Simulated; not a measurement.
All numbers below come from an electronic-structure code, DFT PBE, scalar-relativistic, plane waves, PAW. Several structures of MgCd2Te3 were relaxed, and the powder pattern of one of them was computed from 10° to 70° in 2θ (λ = 1.5406 Å; lines under 1 % are left out).

Cu Kα1 powder pattern (kinematic, no thermal factors).
2θ (°) (relative intensity): 13.34 (3), 15.77 (12), 19.33 (63), 23.56 (48), 24.71 (7), 25.05 (16), 26.86 (21), 28.80 (86), 31.57 (6), 33.31 (100), 34.92 (28), 36.82 (4), 37.53 (28), 39.24 (37), 39.78 (14), 40.78 (17), 41.91 (1), 42.53 (2), 44.59 (88), 45.50 (3), 46.93 (3), 48.19 (8), 48.62 (1), 48.80 (3), 49.39 (38), 50.68 (18), 52.79 (1), 54.39 (2), 54.74 (3), 54.90 (2), 55.36 (7), 56.41 (1), 57.11 (10), 57.87 (12), 59.20 (1), 59.64 (11), 60.48 (3), 62.24 (3), 62.93 (1), 63.32 (5), 63.59 (9), 64.17 (1), 65.03 (5), 65.91 (16), 66.58 (3), 67.14 (2), 67.37 (12), 68.34 (4), 68.50 (1), 69.94 (7), 70.00 (4)

Question: Which structure gives it?
A.

Space group I-4m2 (No. 119). a = 4.661 Å, b = 4.661 Å, c = 19.682 Å, α = 90.00°, β = 90.00°, γ = 90.00°
```tsv
atom	site	symmetry	x	y	z
Mg	2a	-4m2	0.0000	0.0000	0.0000
Cd	4e	2mm.	0.0000	0.0000	0.3344
Te	4f	2mm.	0.0000	0.5000	0.4192
Te	2d	-4m2	0.5000	0.0000	0.2500
```

B.

Space group P3m1 (No. 156). a = 4.659 Å, b = 4.659 Å, c = 11.373 Å, α = 90.00°, β = 90.00°, γ = 120.00°
```json
{"atom": "Mg", "site": "1a", "symmetry": "3m.", "x": "0.0000", "y": "0.0000", "z": "0.2516"}
{"atom": "Cd", "site": "1c", "symmetry": "3m.", "x": "0.6667", "y": "0.3333", "z": "0.9180"}
{"atom": "Cd", "site": "1b", "symmetry": "3m.", "x": "0.3333", "y": "0.6667", "z": "0.5813"}
{"atom": "Te", "site": "1a", "symmetry": "3m.", "x": "0.0000", "y": "0.0000", "z": "0.0035"}
{"atom": "Te", "site": "1b", "symmetry": "3m.", "x": "0.3333", "y": "0.6667", "z": "0.3291"}
{"atom": "Te", "site": "1c", "symmetry": "3m.", "x": "0.6667", "y": "0.3333", "z": "0.6666"}
```

C.

Space group Cmmm (No. 65). a = 6.196 Å, b = 13.266 Å, c = 4.588 Å, α = 90.00°, β = 90.00°, γ = 90.00°
| atom | site | symmetry | x | y | z |
| --- | --- | --- | --- | --- | --- |
| Mg | 2a | mmm | 0.0000 | 0.0000 | 0.0000 |
| Cd | 4j | m2m | 0.0000 | 0.3552 | 0.5000 |
| Te | 4j | m2m | 0.0000 | 0.1409 | 0.5000 |
| Te | 2b | mmm | 0.5000 | 0.0000 | 0.0000 |

Answer: C. Its strongest line, at 2θ = 33.31°, has d = λ/(2 sin θ) = 2.688 Å and is the (0 4 1) reflection of the conventional Cmmm cell with a = 6.196 Å, b = 13.266 Å, c = 4.588 Å. The others have their strongest lines at 23.4° (A); 23.4° (B).

The cells needn't be stable.
